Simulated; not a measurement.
input.yaml

```yaml
crystal:
  lattice:
    - [3.1488654081, 0.0, 0.0]
    - [-1.574432704, 2.7269974365, 0.0]
    - [0.0, 0.0, 10.1072199098]
  atoms:
    - { symbol: Zr, position: [0.0, 0.0, 0.0] }
    - { symbol: Zr, position: [0.0, 0.0, 0.5] }
    - { symbol: Zr, position: [0.3333333333, 0.6666666667, 0.25] }
    - { symbol: Zr, position: [0.6666666667, 0.3333333333, 0.75] }
hamiltonian:
  xc: r2scan
  pseudopotentials:
    kind: paw
    paw:
      Zr: "pseudopotentials/Zr.paw"
basis:
  ecutwfc: 500
  fft_grid_basis: typed
kpoints:
  mp_grid: { grid: [13, 13, 4], shift: [0, 0, 0] }
magnetization:
  spin_polarized: false
scf:
  occupations: { method: fermi_dirac, width: 0.1 }
  lower_state_search: "off"
output:
  stress: true
```

and its output:

```
Engine: dft, x86_64-unknown-linux-gnu
Pseudopotentials: kind: paw
Pseudopotential: Zr, paw, valence charge 12, recommended cutoff 500 eV (meta_gga) 
Functional definition: r2SCAN
  parameter k0 = 0.174
  parameter k1 = 0.065
  parameter a1 = 4.9479
  exchange = r2scan_x(k0 = k0, k1 = k1, a1 = a1)
  correlation = r2scan_c
Crystal: 4 atoms, lattice volume = 86.790 Å³
Basis set: ecut = 500 eV, 2185 PW (Γ), exchange–correlation on 96×96×300 points (64 copies of the dense FFT grid, shifted against one another)
Bands: 29, of which v1, the nominal top of the filled ones, is band 24 counted from 1 (23 counted from 0)
Symmetry: 24 space group operations
Space group: P63/mmc (ITA 194), of the structure as read, at distance tolerance 4.4e-5 Å
k-points: 63 of 676
Non-local potential: Zr, projectors of the file, l = 0: 3, l = 1: 2, l = 2: 2, l = 3: 2
PAW form: soft (Blöchl's): semilocal exchange-correlation on the pseudo side does not see the compensation charge
PAW frozen core: Zr, regenerated for the run's functional (the file was generated under x = pbe(κ = 0.804, μ = 0.2195149727645171), c = pbe(β = 0.06672455060314922))
PAW one-centre angular grid: Zr, 590 points (default); XC on 160 Gauss nodes
Initial density: superposition of atomic densities (neutral atoms: chi_scale 0, normalization atom), corrected by the library's trained network
Initial wavefunctions: pseudopotential atomic-orbital guess
Functional: x = r2scan, c = r2scan; τ floored in thin density (d = 2e-4 eV/Å³)
SCF iter   1: F=-16779.738699 eV  HF=-16779.619351 eV  |F-HF|=1.19e-1  |Δ(HF+E_count)|=         —  Δρ=7.13e-3  dr2=5.00e-2  dr2_τ=2.64e-2  ethr=1.77e-3  ⟨swp⟩=4.0  Hψ=7407  notcnv=0
SCF iter   2: F=-16779.765103 eV  HF=-16779.765711 eV  |F-HF|=6.08e-4  |Δ(HF+E_count)|=   1.46e-1  Δρ=4.67e-3  dr2=1.53e-2  dr2_τ=8.80e-4  ethr=1.04e-4  ⟨swp⟩=2.0  Hψ=4404  notcnv=0
SCF iter   3: F=-16779.766899 eV  HF=-16779.768710 eV  |F-HF|=1.81e-3  |Δ(HF+E_count)|=   3.00e-3  Δρ=1.14e-3  dr2=2.93e-3  dr2_τ=4.12e-4  ethr=3.19e-5  ⟨swp⟩=2.8  Hψ=3634  notcnv=0
SCF iter   4: F=-16779.768679 eV  HF=-16779.768697 eV  |F-HF|=1.80e-5  |Δ(HF+E_count)|=   1.29e-5  Δρ=3.97e-4  dr2=1.16e-4  dr2_τ=1.58e-5  ethr=6.09e-6  ⟨swp⟩=2.0  Hψ=2452  notcnv=0
SCF iter   5: F=-16779.768713 eV  HF=-16779.768719 eV  |F-HF|=5.16e-6  |Δ(HF+E_count)|=   2.16e-5  Δρ=1.11e-4  dr2=1.64e-5  dr2_τ=8.92e-7  ethr=2.42e-7  ⟨swp⟩=2.0  Hψ=2586  notcnv=0
SCF iter   6: F=-16779.768719 eV  HF=-16779.768719 eV  |F-HF|=9.05e-8  |Δ(HF+E_count)|=   2.17e-7  Δρ=2.08e-5  dr2=3.90e-7  dr2_τ=3.30e-8  ethr=3.42e-8  ⟨swp⟩=2.1  Hψ=2418  notcnv=0
SCF iter   7: F=-16779.768719 eV  HF=-16779.768719 eV  |F-HF|=4.77e-10  |Δ(HF+E_count)|=   1.15e-7  Δρ=3.93e-6  dr2=1.40e-8  dr2_τ=5.62e-10  ethr=2.08e-10  ⟨swp⟩=4.0  Hψ=6733  notcnv=0
SCF 1 converged in 7 iterations: F = -16779.768719 eV  dr2 = 1.40e-8
SCF converged after 7 iterations
Free energy (F): -16779.768719 eV
Harris-Foulkes:  -16779.768719 eV  (|F-HF|=4.77e-10)
Internal energy: -16779.589879 eV  (E = F + TS)
E sigma→0 (E₀):  -16779.679299 eV
Entropy (-TS):   -0.178840 eV (-44.710 meV/atom)
Fermi energy:    15.140767 eV
--- Per-component energies (eV) ---
  E_band       = -364.483828
  E_kinetic    = 1336.416736
  E_local      = -2366.903946  (includes V_loc(G=0)·N_el)
  E_nonlocal   = 321.534396
  E_hartree    = 732.923915
  E_xc         = -623.676775
  E_vxc        = -846.129921  (∫ρ·V_xc dr)
  E_paw        = -11884.992119  (= ΣΔE_a)
  E_vpaw       = -325.349922  (= ΣTr[D̂ρ^β])
  E_aug_tail   = 0.000037  (compensation charges beyond the density's cutoff)
  E_vtau       = 50.101403  (kinetic-family band-sum trace: ∫τ·v_τ [+ j·A + Jᵃ·Aᵃ] dr)
  E_ewald      = -4294.233156
  E_core_change = -0.658967  (= ΣΔE_core)
  E_smearing   = -0.178840  (= −TS)
  E_closure    = -0.000000  (closes the sum)
  Σ components = -16779.768719   (vs F -16779.768719, Δ=0.00e0)
--- Stress (GPa, compression-positive) ---
        8.481974       0.000000       0.000000
       -0.000000       8.481974       0.000000
        0.000000       0.000000       9.005495
  P = ⅓ Tr σ = 8.6565 GPa (86.565 kbar)
```

Launched by

```sh
dft run input.yaml --threads 1 --pin off --max-ram 3584MiB --backend cpu --events-out ev --progress --plain --runs-dir out
```

On 1 thread of Intel(R) Xeon(R) Platinum 8259CL CPU @ 2.50GHz (Skylake/Cascade Lake) (shared host) this took about 27 s of wall time and 27 s of CPU time.
